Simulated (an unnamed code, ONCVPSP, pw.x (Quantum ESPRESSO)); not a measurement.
## boron (B): does the ONCV potential hold in the solid?

```json
{
 "Element": "boron (B)",
 "Generator": "ONCVPSP 4.0.1.1 (patched build)",
 "Type": "optimised norm-conserving Vanderbilt (ONCV)",
 "Functional": "PBE",
 "Relativity": "scalar-relativistic",
 "Frozen core": "[He]",
 "Valence charge": "3",
 "Reference configuration": "2s2 2p1",
 "Partial waves": "2s: rc 1.70 bohr, ncon 3, nbas 7, qcut 3.4 1/bohr, 3 projectors, debl 3.2 Ha; 2p: rc 2.70 bohr, ncon 5, nbas 8, qcut 4.2 1/bohr, 2 projectors, debl 3.4 Ha; d scattering state at 0.25 Ha: rc 2.05 bohr, ncon 5, nbas 8, qcut 4.6 1/bohr, 2 projectors, debl 3.1 Ha",
 "Local potential": "polynomial inside 1.60 bohr (lpopt 5, dvloc0 1 Ha)",
 "Core correction": "none"
}
```

Crystal test: bcc B in pw.x 7.5, no spin, 18³ k-points, Fermi–Dirac smearing 0.01 Ry, cutoffs 105/420 Ry. The reference is all-electron LAPW (unnamed code) with the same functional, mesh and smearing; V0 and B0 come from Birch–Murnaghan fits to the pressures at five volumes. Errors are pseudo minus all-electron; Δ is the rms difference of the E(V) curves that follow from these fits, minima aligned, over ±6 % about the mean V0. Mesh and smearing are coarse, so the numbers serve the comparison and aren't converged zero-temperature values; the lattice is a test structure that the element need not adopt.

| V (Å³/atom) | P all-electron (GPa) | P pseudo (GPa) |
| --- | --- | --- |
| 5.869 | 11.78 | 1.35 |
| 6.024 | 4.93 | -4.30 |
| 6.178 | -1.02 | -9.26 |
| 6.332 | -6.17 | -13.55 |
| 6.487 | -10.61 | -17.23 |

All-electron: a0 = 2.308 Å (V0 = 6.15 Å³/atom), B0 = 225.7 GPa.

Pseudopotential: mean pressure error (GPa): -8.38; a0 (Å): 2.277; a0 error (%): -1.35; B0 error (%): +0.1; Δ (meV/atom): 12.3. The largest radius (2.70 bohr) exceeds half the bond length (1.89 bohr), so the spheres overlap, which is one possible source of error among others. This is a poor potential for the solid.

Task: At the middle volume, how do free energy and pressure move when the wave cutoff is lowered (ecutrho kept at four times it)?

Result:

```csv
cutoff (Ry),shift of F (meV/atom),shift of P (GPa)
47,+14.4,-0.50
63,+9.8,+0.02
84,+4.0,-0.57
```

The run at the middle volume (195 k-points, 6 iterations) took about 5.2 s on one core of a shared host (AMD EPYC 9R45 96-Core Processor, 96 threads, 376 GiB, load 30).
